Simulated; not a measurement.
SnGe₂Te₃: vibrational free energy, entropy and heat capacity

All numbers below come from an electronic-structure code, DFT PBE, scalar-relativistic, plane waves, PAW. Cutoff 420 eV, 12×12×4 k-points (Γ-centred), fixed occupations. No spin polarisation. Phonons by linear response, acoustic sum rule imposed.

Equilibrium structure at this level:
```cif
data_structure
_symmetry_space_group_name_H-M 'P3m1'
_symmetry_Int_Tables_number 156
_cell_length_a 4.3189
_cell_length_b 4.3189
_cell_length_c 11.0502
_cell_angle_alpha 90.000
_cell_angle_beta 90.000
_cell_angle_gamma 120.000
_cell_volume 178.51
loop_
_atom_site_label
_atom_site_type_symbol
_atom_site_symmetry_multiplicity
_atom_site_Wyckoff_symbol
_atom_site_fract_x
_atom_site_fract_y
_atom_site_fract_z
_atom_site_occupancy
Sn1 Sn 1 b 0.33333 0.66667 0.33630 1
Ge1 Ge 1 a 0.00000 0.00000 0.99516 1
Ge2 Ge 1 c 0.66667 0.33333 0.67697 1
Te1 Te 1 a 0.00000 0.00000 0.49207 1
Te2 Te 1 c 0.66667 0.33333 0.12733 1
Te3 Te 1 b 0.33333 0.66667 0.80917 1
```

It was reached by relaxing an invented guess, and it needn't be the stable form of this composition. Spin–orbit coupling is left out, which matters for heavy elements. The q mesh is coarse, so values between its points are rough.

Force constants from linear response on a 2×2×1 q mesh, interpolated to a fine mesh.

**Question.** What is the zero-point energy per atom?

**Answer.** 16.6 meV.

**Question.** How large are the vibrational entropy and heat capacity at 300 K?

**Answer.** S = 5.79 k_B and C_V = 2.95 k_B per atom, 98 % of the Dulong–Petit value.

**Question.** Tabulate them against temperature.

**Answer.**
| T (K) | F_vib (meV/atom) | S (k_B/atom) | C_V (k_B/atom) |
| --- | --- | --- | --- |
| 100 | 6.6 | 2.68 | 2.59 |
| 200 | -25.6 | 4.60 | 2.89 |
| 300 | -70.7 | 5.79 | 2.95 |
| 400 | -124.4 | 6.64 | 2.97 |
| 500 | -184.6 | 7.30 | 2.98 |
| 600 | -250.0 | 7.85 | 2.99 |
| 700 | -319.6 | 8.31 | 2.99 |
| 800 | -393.0 | 8.71 | 2.99 |
| 900 | -469.6 | 9.06 | 2.99 |
| 1000 | -549.0 | 9.38 | 3.00 |

Timing: the PBE phonon run behind this took 32 min (wall time) on 4 threads of Arm Neoverse V2, with a peak memory of 5.5 GiB. Launch command: `dft run input.yaml --threads 4 --pin off --max-ram 8192MiB --backend cpu --events-out ev --progress --plain --runs-dir out`. The host was shared, so the time is rough. The program was a development build.
